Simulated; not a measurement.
LiPr₃N₂ under compression: one row to predict

It was reached by relaxing an invented guess, and it needn't be the stable form of this composition.

All numbers below come from an electronic-structure code, DFT PBE, scalar-relativistic, plane waves, PAW, and for the lanthanide a 4f-in-core norm-conserving potential. Plane waves to 660 eV, a 12×12×4 mesh through Γ for the 6-atom cell and 0.10 eV Gaussian smearing; no spin polarisation.

```cif
data_structure
_symmetry_space_group_name_H-M 'P-3m1'
_symmetry_Int_Tables_number 164
_cell_length_a 3.6647
_cell_length_b 3.6647
_cell_length_c 12.0975
_cell_angle_alpha 90.000
_cell_angle_beta 90.000
_cell_angle_gamma 120.000
_cell_volume 140.71
loop_
_atom_site_label
_atom_site_type_symbol
_atom_site_symmetry_multiplicity
_atom_site_Wyckoff_symbol
_atom_site_fract_x
_atom_site_fract_y
_atom_site_fract_z
_atom_site_occupancy
Li1 Li 1 a 0.00000 0.00000 0.00000 1
Pr1 Pr 2 d 0.33333 0.66667 0.26243 1
Pr2 Pr 1 b 0.00000 0.00000 0.50000 1
N1 N 2 d 0.33333 0.66667 0.63296 1
```

The cell was set to several volumes, with shape and atoms relaxed at each where symmetry leaves them free. Pressure is positive in compression, and energies count from the lowest row. No row has a gap on its mesh.

| row | V (Å³/atom) | P (GPa) | ΔE (meV/atom) |
| --- | --- | --- | --- |
| 1 | 20.637 | 5.07 | 43.1 |
| 2 | 21.340 | 3.77 | 23.9 |
| 3 | 22.044 | ? | ? |
| 4 | 22.747 | 1.15 | 2.6 |
| 5 | 23.451 | -0.01 | 0.0 |
| 6 | 24.154 | -1.02 | 2.3 |
| 7 | 24.858 | -1.89 | 8.8 |
| 8 | 25.796 | -2.81 | 22.6 |

Task: Find B = −V·ΔP/ΔV from rows 4 and 6 and from rows 1 and 2, and from the two its slope B′ and its value B0 at zero pressure.

Result: Rows 4 and 6 give −(22.747 + 24.154)/2 × (-1.02 − (1.15))/(24.154 − 22.747) = 36.2 GPa at a mean pressure of 0.06 GPa. Rows 1 and 2 give −(20.637 + 21.340)/2 × (3.77 − (5.07))/(21.340 − 20.637) = 38.8 GPa at a mean pressure of 4.42 GPa. So B′ = (38.8 − 36.2)/(4.42 − (0.06)) = 0.60 and B0 = 36.2 − 0.60 × (0.06) = 36.2 GPa. A third-order Birch–Murnaghan fit to all the energies gives B0 = 35.1 GPa and B′ = 2.2.

Task: Estimate the pressure and energy of row 3.

Result: From row 5, V0 = 23.451 × (1 + (-0.01)/36.2) = 23.445 Å³/atom. Murnaghan's form P = (B0/B′)·[(V0/V)^B′ − 1] gives (36.2/0.60) × [(23.445/22.044)^0.60 − 1] = 2.27 GPa; the computed pressure is 2.41 GPa, so the estimate is off by -0.14 GPa. The work of compression from row 4, with the mean of the two pressures, gives ΔE = 2.6 + (2.27 + 1.15)/2 × (22.747 − 22.044)/160.2 × 1000 = 10.1 meV/atom (1 eV/Å³ = 160.2 GPa); the computed value is 10.5 meV/atom.

All volumes keep the k mesh of the relaxed cell. A later test with randomly moved atoms came back to the same energy, though modes that don't fit the test's cell weren't probed.

The lanthanide is trivalent by construction, without f bands, f moments or other valences.

Wall times with 6 atoms in the input, where recorded: PBE cell relaxation (2 runs), 74 s to 5.4 min each; PBE fixed-volume relaxation (7 runs), 3.3 to 5.5 min each. They ran on one thread of Arm Neoverse V2 or Intel Xeon Platinum 8175M (Skylake/Cascade Lake). Launch command: `dft run input.yaml --threads 1 --pin off --max-ram 2816MiB --backend cpu --events-out ev --progress --plain --runs-dir out`. The times give a sense of scale, and aren't a controlled comparison. The hosts were shared with other jobs. The program was a development build.
